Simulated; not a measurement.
# ZrC: what a guessed cell relaxes into

Aim: relax a trial structure of ZrC and see where it ends.

Method: DFT PBE, scalar-relativistic, plane waves, PAW.

## 1. Starting point

Symmetry: P-6m2, No. 187, hexagonal system. Conventional cell: a = 3.415 Å, b = 3.415 Å, c = 3.297 Å, α = 90.00°, β = 90.00°, γ = 120.00°. Zr (site symmetry -6m2) has 6 C at 2.57 Å as nearest neighbours. C (site symmetry -6m2) is surrounded by 6 Zr at 2.57 Å.

As a file:

```xyz
2
Lattice="3.4154 0.0000 0.0000 -1.7077 2.9578 0.0000 0.0000 0.0000 3.2967" Properties=species:S:1:pos:R:3 pbc="T T T"
Zr    1.7077    0.9859    0.0000
C     0.0000    1.9719    1.6483
```

The cell is invented: 6-connected net, two elements alternating (P-6m2, No. 187). Lengths come from tabulated atomic sizes and are only a guess.

## 2. The guess as it stands, on a coarse mesh

input.yaml

```yaml
crystal:
  lattice:
    - [3.41537033, 0.0, 0.0]
    - [-1.70768516, 2.95779747, 0.0]
    - [0.0, 0.0, 3.29668873]
  atoms:
    - { symbol: Zr, position: [0.66666667, 0.33333333, 0.0] }
    - { symbol: C, position: [0.33333333, 0.66666667, 0.5] }
basis:
  ecutwfc: 420
kpoints:
  mp_grid: { grid: [6, 6, 6] }
hamiltonian:
  xc: pbe
scf:
  occupations: { method: gaussian, width: 0.1 }
  lower_state_search: "off"
output:
  forces: true
  stress: true
  eigenvalues: true
```

Command:

```console
$ dft run input.yaml --threads 1 --pin off --max-ram 2560MiB --backend cpu --events-out ev --progress --plain --runs-dir out
```

Log (excerpt; [...] marks lines left out):

```text
[...]
SCF converged after 6 iterations
Free energy (F): -4434.317798 eV
[...]
E sigma→0 (E₀):  -4434.316833 eV
Entropy (-TS):   -0.001930 eV (-0.965 meV/atom)
Fermi energy:    10.987377 eV
[...]
--- Forces (eV/Å), atoms counted from 1 ---
  atom   1  Zr    -0.00000000    -0.00000000     0.00000000
  atom   2  C     -0.00000000    -0.00000000     0.00000000
[...]
--- Stress (GPa, compression-positive) ---
      -17.648759      -0.000000       0.000000
       -0.000000     -17.648759       0.000000
        0.000000       0.000000     -43.682055
  P = ⅓ Tr σ = -26.3265 GPa (-263.265 kbar)
--- Band table (eV; the first three rows and the last of 28) ---
  k-point 0: bands = ["-37.9427", "-15.7914", "-15.7914", "-15.5713", "0.7803", "10.0308", "10.0820", "10.0820", "11.8554", "14.9024", "14.9024", "15.2472"]
[...]
```

Run time: 7.6 s. Hardware: 1 thread of Intel Xeon at 2.50GHz (Skylake/Cascade Lake), shared host; peak memory 0.31 GiB.

From the probe: pressure -26.3 GPa, largest force 0.00 eV/Å, gap on this mesh none (metal). A guess like this is first relaxed loosely on the coarse mesh.

## 3. A loose first relaxation

input.yaml: that of step 2 with these lines changed.

```diff
@@ -21 +21,6 @@
   eigenvalues: true
+relax:
+  adjacent_minimum: "off"
+  f_tol: 0.04
+  max_steps: 70
+  cell: { stress_tol: 0.4 }
```

Command:

```console
$ dft run input.yaml --threads 1 --pin off --max-ram 2560MiB --backend cpu --events-out ev --progress --plain --runs-dir out
```

Log:

```text
Warning: RAYON_NUM_THREADS=1 ignored (pool sized by the plan → 1); use --threads N
Engine: dft, x86_64-unknown-linux-gnu
Pseudopotentials: kind: paw
Pseudopotential: Zr, paw, valence charge 12, recommended cutoff 420 eV (normal), Zr.paw
Pseudopotential: C, paw, valence charge 4, recommended cutoff 420 eV (normal), C.paw
Functional definition: PBE
  parameter kappa = 0.804
  parameter beta = 0.06672455060314922
  exchange = pbe_x(kappa = kappa, mu = beta*pi^2/3)
  correlation = pbe_c(beta = beta)
Crystal: 2 atoms, lattice volume = 33.303 Å³
Basis set: ecut = 420 eV, 659 PW (Γ), exchange–correlation on 48×48×48 points (8 copies of the dense FFT grid, shifted against one another)
Bands: 12, of which v1, the nominal top of the filled ones, is band 8 counted from 1 (7 counted from 0)
Symmetry: 12 space group operations
Space group: P-6m2 (ITA 187), of the structure as read, at distance tolerance 3.2e-5 Å
k-points: 28 of 216 (time reversal used)
Non-local potential: Zr, projectors of the file, l = 0: 3, l = 1: 2, l = 2: 2, l = 3: 2
Non-local potential: C, projectors of the file, l = 0: 2, l = 1: 2, l = 2: 1
PAW form: soft (Blöchl's): semilocal exchange-correlation on the pseudo side does not see the compensation charge
PAW one-centre angular grid: Zr, 590 points (default); XC on 64 Gauss nodes
PAW one-centre angular grid: C, 110 points (default); XC on 64 Gauss nodes
Initial density: superposition of atomic densities (neutral atoms: chi_scale 0, normalization atom), corrected by the library's trained network
Initial wavefunctions: pseudopotential atomic-orbital guess
Functional: x = pbe(κ = 0.804, μ = 0.2195149727645171), c = pbe(β = 0.06672455060314922)
SCF iter   1: F=—  HF=-4434.322349 eV  |F-HF|=—  |Δ(HF+E_count)|=         —  Δρ=8.82e-3  dr2=3.04e-2  ethr=1.77e-3  ⟨swp⟩=5.0  Hψ=1690  notcnv=0
preconditioner: auto → none  [metal: Δε(μ)=0.087 eV  Ē_g=6.681 eV  σ=0.100 eV  W_gap=0.41  n_scr=8 (ndim 8)  ℏωp=18.2 eV  f_vac=0.000  D(μ)=0.33/eV (n_scr^D=0)  sad-step TF]
SCF iter   2: F=—  HF=-4434.319102 eV  |F-HF|=—  |Δ(HF+E_count)|=   3.25e-3  Δρ=5.57e-3  dr2=1.43e-2  ethr=1.90e-4  ⟨swp⟩=1.0  Hψ=560  notcnv=0
SCF iter   3: F=—  HF=-4434.317805 eV  |F-HF|=—  |Δ(HF+E_count)|=   1.30e-3  Δρ=7.51e-4  dr2=1.93e-4  ethr=8.97e-5  ⟨swp⟩=2.3  Hψ=429  notcnv=0
SCF iter   4: F=—  HF=-4434.317798 eV  |F-HF|=—  |Δ(HF+E_count)|=   6.66e-6  Δρ=1.32e-4  dr2=3.18e-6  ethr=1.20e-6  ⟨swp⟩=2.0  Hψ=424  notcnv=0
SCF iter   5: F=—  HF=-4434.317798 eV  |F-HF|=—  |Δ(HF+E_count)|=   3.20e-7  Δρ=2.95e-5  dr2=2.72e-7  ethr=1.99e-8  ⟨swp⟩=2.5  Hψ=520  notcnv=0
SCF iter   6: F=-4434.317798 eV  HF=-4434.317798 eV  |F-HF|=1.96e-9  |Δ(HF+E_count)|=   2.72e-8  Δρ=3.47e-6  dr2=1.56e-9  ethr=6.25e-10  ⟨swp⟩=5.0  Hψ=1551  notcnv=0
SCF 1 converged in 6 iterations: F = -4434.317798 eV  dr2 = 1.56e-9
relax step   1: F+E_penalty+E_count = -4434.31779762 eV  Δ(F+E_penalty+E_count) = +0.000e0 eV  max|allowed force component| = 9.714e-17 eV/Å  Δτ_max = 0.0000 Å  P = -26.327 GPa  Ω = 33.303 Å³  (6 SCF iters, dr2 threshold 1.00e-7 eV, accepted)
Crystal: 2 atoms, lattice volume = 30.452 Å³
Basis set: ecut = 420 eV, 599 PW (Γ), exchange–correlation on 48×48×48 points (8 copies of the dense FFT grid, shifted against one another)
Initial density: handed on by an earlier stage of this run
Initial wavefunctions: those handed on with the density
iter 1 solved again at ethr=7.25e-4 eV; its pass at ethr=3.10e-3 eV (dr2=1.16e-1 eV) is discarded
SCF iter   1: F=—  HF=-4434.830504 eV  |F-HF|=—  |Δ(HF+E_count)|=         —  Δρ=1.53e-2  dr2=1.17e-1  ethr=7.25e-4  ⟨swp⟩=1.0  Hψ=2457  notcnv=0
preconditioner: auto → none  [insulator: Δε(μ)=0.118 eV  Ē_g=7.297 eV  σ=0.100 eV  W_gap=0.56  n_scr=8 (ndim 8)  ℏωp=19.0 eV  f_vac=0.000  D(μ)=0.37/eV (n_scr^D=0)  ε∞_Penn≈7.8]
SCF iter   2: F=—  HF=-4434.808455 eV  |F-HF|=—  |Δ(HF+E_count)|=   2.20e-2  Δρ=2.74e-3  dr2=3.73e-3  ethr=7.25e-4  ⟨swp⟩=2.0  Hψ=487  notcnv=0
SCF iter   3: F=—  HF=-4434.807671 eV  |F-HF|=—  |Δ(HF+E_count)|=   7.85e-4  Δρ=5.68e-4  dr2=5.90e-5  ethr=2.33e-5  ⟨swp⟩=2.0  Hψ=385  notcnv=0
SCF iter   4: F=—  HF=-4434.807687 eV  |F-HF|=—  |Δ(HF+E_count)|=   1.61e-5  Δρ=1.10e-4  dr2=2.34e-6  ethr=3.69e-7  ⟨swp⟩=2.2  Hψ=449  notcnv=0
iter 5 did not close the SCF: its close was put off for the readings that it lacked (scf_convergence_deferred on its scf_iter line)
SCF iter   5: F=-4434.807688 eV  HF=-4434.807688 eV  |F-HF|=1.44e-8  |Δ(HF+E_count)|=   6.40e-7  Δρ=1.29e-5  dr2=2.99e-8  ethr=1.46e-8  ⟨swp⟩=2.2  Hψ=462  notcnv=0
SCF iter   6: F=-4434.807688 eV  HF=-4434.807688 eV  |F-HF|=1.02e-10  |Δ(HF+E_count)|=   1.87e-8  Δρ=3.05e-6  dr2=1.55e-9  ethr=1.87e-10  ⟨swp⟩=1.5  Hψ=1040  notcnv=0
SCF 2 converged in 6 iterations: F = -4434.807688 eV  dr2 = 1.55e-9
relax step   2: F+E_penalty+E_count = -4434.80768757 eV  Δ(F+E_penalty+E_count) = -4.899e-1 eV  max|allowed force component| = 4.626e-17 eV/Å  Δτ_max = 0.0000 Å  P = -17.702 GPa  Ω = 30.452 Å³  energy of the carried Pulay correction = +3.163e-3 eV  (6 SCF iters, dr2 threshold 2.00e-7 eV, accepted)
Crystal: 2 atoms, lattice volume = 27.429 Å³
Basis set: ecut = 420 eV, 549 PW (Γ), exchange–correlation on 48×48×48 points (8 copies of the dense FFT grid, shifted against one another)
iter 1 solved again at ethr=7.32e-4 eV; its pass at ethr=3.10e-3 eV (dr2=1.17e-1 eV) is discarded
SCF iter   1: F=—  HF=-4435.066370 eV  |F-HF|=—  |Δ(HF+E_count)|=         —  Δρ=1.73e-2  dr2=1.20e-1  ethr=7.32e-4  ⟨swp⟩=1.0  Hψ=2406  notcnv=0
preconditioner: auto → none  [metal: Δε(μ)=0.054 eV  Ē_g=17.498 eV  σ=0.100 eV  W_gap=0.28  n_scr=8 (ndim 8)  ℏωp=26.5 eV  f_vac=0.000  D(μ)=0.86/eV (n_scr^D=8)]
SCF iter   2: F=—  HF=-4435.043622 eV  |F-HF|=—  |Δ(HF+E_count)|=   2.27e-2  Δρ=4.76e-3  dr2=8.84e-3  ethr=7.32e-4  ⟨swp⟩=2.1  Hψ=476  notcnv=0
SCF iter   3: F=—  HF=-4435.041695 eV  |F-HF|=—  |Δ(HF+E_count)|=   1.93e-3  Δρ=8.12e-4  dr2=1.40e-4  ethr=5.53e-5  ⟨swp⟩=2.0  Hψ=387  notcnv=0
SCF iter   4: F=—  HF=-4435.041703 eV  |F-HF|=—  |Δ(HF+E_count)|=   8.01e-6  Δρ=1.53e-4  dr2=4.26e-6  ethr=8.77e-7  ⟨swp⟩=2.2  Hψ=418  notcnv=0
iter 5 did not close the SCF: its close was put off for the readings that it lacked (scf_convergence_deferred on its scf_iter line)
SCF iter   5: F=-4435.041705 eV  HF=-4435.041705 eV  |F-HF|=1.28e-9  |Δ(HF+E_count)|=   1.24e-6  Δρ=1.73e-5  dr2=7.24e-8  ethr=2.66e-8  ⟨swp⟩=2.2  Hψ=471  notcnv=0
SCF iter   6: F=-4435.041705 eV  HF=-4435.041705 eV  |F-HF|=1.55e-9  |Δ(HF+E_count)|=   1.48e-8  Δρ=4.29e-6  dr2=1.58e-9  ethr=4.53e-10  ⟨swp⟩=2.2  Hψ=1235  notcnv=0
SCF 3 converged in 6 iterations: F = -4435.041705 eV  dr2 = 1.58e-9
relax step   3: F+E_penalty+E_count = -4435.04170462 eV  Δ(F+E_penalty+E_count) = -2.340e-1 eV  max|allowed force component| = 1.295e-16 eV/Å  Δτ_max = 0.0000 Å  P = -1.764 GPa  Ω = 27.429 Å³  energy of the carried Pulay correction = +6.844e-3 eV  (6 SCF iters, dr2 threshold 2.00e-7 eV, accepted)
Crystal: 2 atoms, lattice volume = 27.322 Å³
iter 1 solved again at ethr=4.16e-5 eV; its pass at ethr=3.10e-3 eV (dr2=6.65e-3 eV) is discarded
SCF iter   1: F=—  HF=-4435.046080 eV  |F-HF|=—  |Δ(HF+E_count)|=         —  Δρ=5.04e-3  dr2=6.75e-3  ethr=4.16e-5  ⟨swp⟩=1.0  Hψ=2442  notcnv=0
preconditioner: auto → none  [insulator: Δε(μ)=0.297 eV  Ē_g=7.936 eV  σ=0.100 eV  W_gap=0.72  n_scr=8 (ndim 8)  ℏωp=20.1 eV  f_vac=0.000  D(μ)=0.34/eV (n_scr^D=0)  ε∞_Penn≈7.4]
SCF iter   2: F=—  HF=-4435.043897 eV  |F-HF|=—  |Δ(HF+E_count)|=   2.18e-3  Δρ=1.62e-3  dr2=4.54e-4  ethr=4.16e-5  ⟨swp⟩=2.2  Hψ=490  notcnv=0
SCF iter   3: F=—  HF=-4435.043832 eV  |F-HF|=—  |Δ(HF+E_count)|=   6.48e-5  Δρ=3.87e-4  dr2=1.56e-5  ethr=2.84e-6  ⟨swp⟩=2.4  Hψ=454  notcnv=0
SCF iter   4: F=—  HF=-4435.043837 eV  |F-HF|=—  |Δ(HF+E_count)|=   5.11e-6  Δρ=4.16e-5  dr2=3.66e-7  ethr=9.77e-8  ⟨swp⟩=1.9  Hψ=422  notcnv=0
iter 5 did not close the SCF: its close was put off for the readings that it lacked (scf_convergence_deferred on its scf_iter line)
SCF iter   5: F=-4435.043838 eV  HF=-4435.043838 eV  |F-HF|=1.99e-9  |Δ(HF+E_count)|=   7.29e-8  Δρ=5.36e-6  dr2=4.38e-9  ethr=2.29e-9  ⟨swp⟩=2.3  Hψ=466  notcnv=0
SCF iter   6: F=-4435.043838 eV  HF=-4435.043838 eV  |F-HF|=1.13e-10  |Δ(HF+E_count)|=   2.59e-9  Δρ=1.28e-6  dr2=1.88e-10  ethr=2.73e-11  ⟨swp⟩=1.2  Hψ=1011  notcnv=0
SCF 4 converged in 6 iterations: F = -4435.043838 eV  dr2 = 1.88e-10
relax step   4: F+E_penalty+E_count = -4435.04383752 eV  Δ(F+E_penalty+E_count) = -2.133e-3 eV  max|allowed force component| = 3.701e-17 eV/Å  Δτ_max = 0.0000 Å  P = +0.236 GPa  Ω = 27.322 Å³  energy of the carried Pulay correction = +6.980e-3 eV  (6 SCF iters, dr2 threshold 2.00e-7 eV, accepted)
Crystal: 2 atoms, lattice volume = 27.239 Å³
iter 1 solved again at ethr=9.28e-6 eV; its pass at ethr=3.10e-3 eV (dr2=1.48e-3 eV) is discarded
SCF iter   1: F=—  HF=-4435.052274 eV  |F-HF|=—  |Δ(HF+E_count)|=         —  Δρ=2.22e-3  dr2=1.43e-3  ethr=9.28e-6  ⟨swp⟩=1.0  Hψ=2359  notcnv=0
preconditioner: auto → none  [insulator: Δε(μ)=0.258 eV  Ē_g=7.918 eV  σ=0.100 eV  W_gap=0.51  n_scr=8 (ndim 8)  ℏωp=20.1 eV  f_vac=0.000  D(μ)=0.54/eV (n_scr^D=0)  ε∞_Penn≈7.5]
SCF iter   2: F=—  HF=-4435.051767 eV  |F-HF|=—  |Δ(HF+E_count)|=   5.07e-4  Δρ=6.60e-4  dr2=6.83e-5  ethr=8.93e-6  ⟨swp⟩=2.3  Hψ=525  notcnv=0
SCF iter   3: F=—  HF=-4435.051761 eV  |F-HF|=—  |Δ(HF+E_count)|=   6.03e-6  Δρ=1.92e-4  dr2=3.27e-6  ethr=4.27e-7  ⟨swp⟩=2.4  Hψ=507  notcnv=0
iter 4 did not close the SCF: its close was put off for the readings that it lacked (scf_convergence_deferred on its scf_iter line)
SCF iter   4: F=-4435.051763 eV  HF=-4435.051763 eV  |F-HF|=1.12e-8  |Δ(HF+E_count)|=   2.51e-6  Δρ=1.19e-5  dr2=2.99e-8  ethr=2.04e-8  ⟨swp⟩=2.6  Hψ=523  notcnv=0
iter 5 did not close the SCF: its close was put off for the readings that it lacked (scf_convergence_deferred on its scf_iter line)
SCF iter   5: F=-4435.051763 eV  HF=-4435.051763 eV  |F-HF|=2.16e-10  |Δ(HF+E_count)|=   2.71e-9  Δρ=2.11e-6  dr2=3.97e-10  ethr=1.87e-10  ⟨swp⟩=2.0  Hψ=509  notcnv=0
SCF iter   6: F=-4435.051763 eV  HF=-4435.051763 eV  |F-HF|=1.27e-11  |Δ(HF+E_count)|=  2.73e-10  Δρ=3.60e-7  dr2=2.52e-11  ethr=2.48e-12  ⟨swp⟩=1.0  Hψ=1003  notcnv=0
SCF 5 converged in 6 iterations: F = -4435.051763 eV  dr2 = 2.52e-11
relax step   5: F+E_penalty+E_count = -4435.05176317 eV  Δ(F+E_penalty+E_count) = -7.926e-3 eV  max|allowed force component| = 1.573e-16 eV/Å  Δτ_max = 0.0000 Å  P = +0.098 GPa  Ω = 27.239 Å³  energy of the carried Pulay correction = +7.088e-3 eV  (6 SCF iters, dr2 threshold 2.00e-7 eV, accepted)
Crystal: 2 atoms, lattice volume = 27.276 Å³
iter 1 solved again at ethr=6.87e-7 eV; its pass at ethr=3.10e-3 eV (dr2=1.10e-4 eV) is discarded
SCF iter   1: F=—  HF=-4435.052683 eV  |F-HF|=—  |Δ(HF+E_count)|=         —  Δρ=7.47e-4  dr2=1.29e-4  ethr=6.87e-7  ⟨swp⟩=2.0  Hψ=2276  notcnv=0
preconditioner: auto → none  [insulator: Δε(μ)=0.177 eV  Ē_g=17.471 eV  σ=0.100 eV  W_gap=0.63  n_scr=8 (ndim 8)  ℏωp=26.5 eV  f_vac=0.000  D(μ)=0.33/eV (n_scr^D=0)  ε∞_Penn≈3.3]
SCF iter   2: F=—  HF=-4435.052639 eV  |F-HF|=—  |Δ(HF+E_count)|=   4.32e-5  Δρ=2.57e-4  dr2=8.89e-6  ethr=6.87e-7  ⟨swp⟩=2.4  Hψ=504  notcnv=0
SCF iter   3: F=—  HF=-4435.052638 eV  |F-HF|=—  |Δ(HF+E_count)|=   9.69e-7  Δρ=6.36e-5  dr2=4.25e-7  ethr=5.55e-8  ⟨swp⟩=2.2  Hψ=448  notcnv=0
iter 4 did not close the SCF: its close was put off for the readings that it lacked (scf_convergence_deferred on its scf_iter line)
SCF iter   4: F=-4435.052639 eV  HF=-4435.052639 eV  |F-HF|=1.02e-9  |Δ(HF+E_count)|=   1.36e-7  Δρ=3.69e-6  dr2=1.99e-9  ethr=2.65e-9  ⟨swp⟩=1.4  Hψ=389  notcnv=0
iter 5 did not close the SCF: its close was put off for the readings that it lacked (scf_convergence_deferred on its scf_iter line)
SCF iter   5: F=-4435.052639 eV  HF=-4435.052639 eV  |F-HF|=3.09e-11  |Δ(HF+E_count)|=   1.35e-9  Δρ=5.24e-7  dr2=3.07e-11  ethr=1.24e-11  ⟨swp⟩=2.1  Hψ=537  notcnv=0
SCF iter   6: F=-4435.052639 eV  HF=-4435.052639 eV  |F-HF|=9.09e-13  |Δ(HF+E_count)|=  3.37e-11  Δρ=7.76e-8  dr2=9.50e-13  ethr=1.00e-12  ⟨swp⟩=1.1  Hψ=796  notcnv=0
SCF 6 converged in 6 iterations: F = -4435.052639 eV  dr2 = 9.50e-13
relax step   6: F+E_penalty+E_count = -4435.05263852 eV  Δ(F+E_penalty+E_count) = -8.753e-4 eV  max|allowed force component| = 1.295e-16 eV/Å  Δτ_max = 0.0000 Å  P = +0.023 GPa  Ω = 27.276 Å³  energy of the carried Pulay correction = +7.039e-3 eV  (6 SCF iters, dr2 threshold 2.00e-7 eV, accepted)
Basis set: ecut = 420 eV, 549 PW (Γ), exchange–correlation on 48×48×40 points (8 copies of the dense FFT grid, shifted against one another)
Initial wavefunctions: pseudopotential atomic-orbital guess (no wavefunctions were taken with the density)
iter 1 solved again at ethr=3.01e-7 eV; its pass at ethr=3.10e-3 eV (dr2=4.82e-5 eV) is discarded
SCF iter   1: F=—  HF=-4435.049742 eV  |F-HF|=—  |Δ(HF+E_count)|=         —  Δρ=3.88e-4  dr2=6.39e-6  ethr=3.01e-7  ⟨swp⟩=3.0  Hψ=2552  notcnv=0
preconditioner: auto → none  [insulator: Δε(μ)=0.173 eV  Ē_g=17.524 eV  σ=0.100 eV  W_gap=0.63  n_scr=8 (ndim 8)  ℏωp=26.6 eV  f_vac=0.000  D(μ)=0.33/eV (n_scr^D=0)  ε∞_Penn≈3.3]
SCF iter   2: F=—  HF=-4435.049770 eV  |F-HF|=—  |Δ(HF+E_count)|=   2.88e-5  Δρ=1.91e-4  dr2=1.09e-6  ethr=4.00e-8  ⟨swp⟩=2.0  Hψ=437  notcnv=0
SCF iter   3: F=—  HF=-4435.049776 eV  |F-HF|=—  |Δ(HF+E_count)|=   5.78e-6  Δρ=2.84e-5  dr2=2.45e-8  ethr=6.81e-9  ⟨swp⟩=2.0  Hψ=445  notcnv=0
iter 4 did not close the SCF: its close was put off for the readings that it lacked (scf_convergence_deferred on its scf_iter line)
SCF iter   4: F=-4435.049776 eV  HF=-4435.049776 eV  |F-HF|=1.95e-10  |Δ(HF+E_count)|=   1.21e-7  Δρ=1.68e-6  dr2=2.45e-10  ethr=1.53e-10  ⟨swp⟩=2.0  Hψ=448  notcnv=0
iter 5 did not close the SCF: its close was put off for the readings that it lacked (scf_convergence_deferred on its scf_iter line)
SCF iter   5: F=-4435.049776 eV  HF=-4435.049776 eV  |F-HF|=6.37e-12  |Δ(HF+E_count)|=  2.18e-10  Δρ=3.07e-7  dr2=9.25e-12  ethr=1.53e-12  ⟨swp⟩=2.7  Hψ=555  notcnv=0
SCF iter   6: F=-4435.049776 eV  HF=-4435.049776 eV  |F-HF|=9.09e-13  |Δ(HF+E_count)|=  6.37e-12  Δρ=2.62e-8  dr2=7.96e-14  ethr=1.00e-12  ⟨swp⟩=2.0  Hψ=857  notcnv=0
SCF 7 converged in 6 iterations: F = -4435.049776 eV  dr2 = 7.96e-14
relax step   7: F+E_penalty+E_count = -4435.04977635 eV  Δ(F+E_penalty+E_count) = +2.862e-3 eV  max|allowed force component| = 6.014e-17 eV/Å  Δτ_max = 0.0000 Å  P = -0.164 GPa  Ω = 27.276 Å³  stress off target by 3.15e-1 GPa  SCF on the basis re-selected at this cell (its energy is not comparable with the rows above)  (6 SCF iters)
basis re-selected at this cell: Δ(F+E_penalty+E_count) = +2.862e-3 eV, ΔP = -0.186 GPa vs the last step (what re-selecting the basis moved, of the pressure what is left beyond the Pulay correction that the steps carried, after the strain that the cell walked since its last selection, with what the two solves' SCF thresholds leave and, on support functions, any second-order correction that the steps lacked; it is no measure of the basis error at this ecutwfc). The dense FFT grid was sized anew with the basis: this SCF ran on 24×24×20 points, the steps before it on 24×24×24, so part of this shift can come from that change (see relax.cell in the input reference). This SCF's stress stands 3.15e-1 GPa from its target on what of the cell is left free (relax.cell.stress_tol is 4.00e-1 GPa) and its largest allowed force component is 6.01e-17 eV/Å (relax.f_tol is 4.00e-2 eV/Å): within both
SCF converged after 6 iterations
Free energy (F): -4435.049776 eV
Harris-Foulkes:  -4435.049776 eV  (|F-HF|=9.09e-13)
Internal energy: -4435.048119 eV  (E = F + TS)
E sigma→0 (E₀):  -4435.048948 eV
Entropy (-TS):   -0.001658 eV (-0.829 meV/atom)
Fermi energy:    13.892859 eV
--- Per-component energies (eV) ---
  E_band       = -60.627923
  E_kinetic    = 421.541305
  E_local      = -641.646226  (includes V_loc(G=0)·N_el)
  E_nonlocal   = 105.297043
  E_hartree    = 195.815113
  E_xc         = -210.692248
  E_vxc        = -251.800075  (∫ρ·V_xc dr)
  E_paw        = -3052.177097  (= ΣΔE_a)
  E_vpaw       = -85.650226  (= ΣTr[D̂ρ^β])
  E_aug_tail   = 0.000030  (compensation charges beyond the density's cutoff)
  E_ewald      = -1253.186039
  E_smearing   = -0.001658  (= −TS)
  E_closure    = -0.000000  (closes the sum)
  Σ components = -4435.049776   (vs F -4435.049776, Δ=0.00e0)
--- Forces (eV/Å), atoms counted from 1 ---
  atom   1  Zr     0.00000000    -0.00000000     0.00000000
  atom   2  C      0.00000000    -0.00000000     0.00000000
  max |Σ_I F_I| component: 1.76e-16 eV/Å
--- Stress (GPa, compression-positive) ---
       -0.088229       0.000000      -0.000000
        0.000000      -0.088229       0.000000
       -0.000000       0.000000      -0.314744
  P = ⅓ Tr σ = -0.1637 GPa (-1.637 kbar)
--- Band table (eV; the first three rows and the last of 28) ---
  k-point 0: bands = ["-34.2542", "-12.0662", "-12.0662", "-11.6349", "2.9947", "12.3308", "12.3308", "12.7310", "15.7448", "19.0790", "19.2288", "19.2288"]
  k-point 1: bands = ["-34.2195", "-12.0336", "-12.0336", "-11.9723", "3.5351", "12.2843", "12.6016", "12.6016", "16.0097", "17.3612", "17.3612", "19.6264"]
  k-point 2: bands = ["-34.1493", "-12.5984", "-11.9675", "-11.9675", "4.8451", "10.3675", "13.1621", "13.1621", "15.8782", "15.8782", "18.2227", "19.7331"]
  k-point 27: bands = ["-34.0311", "-12.6821", "-12.3961", "-12.3408", "5.0632", "9.5461", "10.9330", "14.2337", "15.5646", "19.8686", "19.9175", "21.6939"]
--- Relaxed structure (6 steps of the walk, 6 accepted, 1 SCFs on fresh bases) ---
  F+E_penalty+E_count = -4435.04977635 eV   max|allowed force component| = 6.014e-17 eV/Å   (the final SCF, on the basis selected at the relaxed cell)
  cell:  # Å, volume = 27.2763 Å³
    - [3.283559397737095, -2.775341688329265e-9, 0.0]
    - [-1.6417796964650313, 2.8436458546631265, 0.0]
    - [0.0, 0.0, 2.9212250054085347]
  atoms:
    - { symbol: Zr, position: [0.6666666666666667, 0.33333333333333337, 0.0] }
    - { symbol: C, position: [0.3333333333333335, 0.6666666666666666, 0.5000000000000001] }
```

Wall time 41 s (1 thread of Intel Xeon at 2.50GHz (Skylake/Cascade Lake), shared host); peak memory 0.33 GiB.

Relaxation path:

```csv
step,E - E(step 1) (eV/cell),largest force component (eV/Å),pressure (GPa),volume (Å³)
1,0.0000,0.0000,-26.33,33.30
2,-0.4899,0.0000,-17.70,30.45
3,-0.7239,0.0000,-1.76,27.43
4,-0.7260,0.0000,0.24,27.32
5,-0.7340,0.0000,0.10,27.24
6,-0.7348,0.0000,0.02,27.28
7,-0.7320,0.0000,-0.16,27.28
```

Step 1 is the start. Step 7 repeats the geometry before it on a plane-wave basis chosen anew for that cell, so its energy need not be comparable with the rows above.

|  | before | after | change |
| --- | --- | --- | --- |
| a (Å) | 3.415 | 3.284 | -3.9 % |
| b (Å) | 3.415 | 3.284 | -3.9 % |
| c (Å) | 3.297 | 2.921 | -11.4 % |
| volume (Å³/atom) | 16.65 | 13.64 | -18.1 % |
| shortest distance (Å) | 2.570 | 2.393 | -6.9 % |
| space group (0.01 Å) | P-6m2 | P-6m2 | same |

Forces and stress were held to the start's 12 operations: a distortion of lower symmetry was not tested.

[end of part 1 of 2]
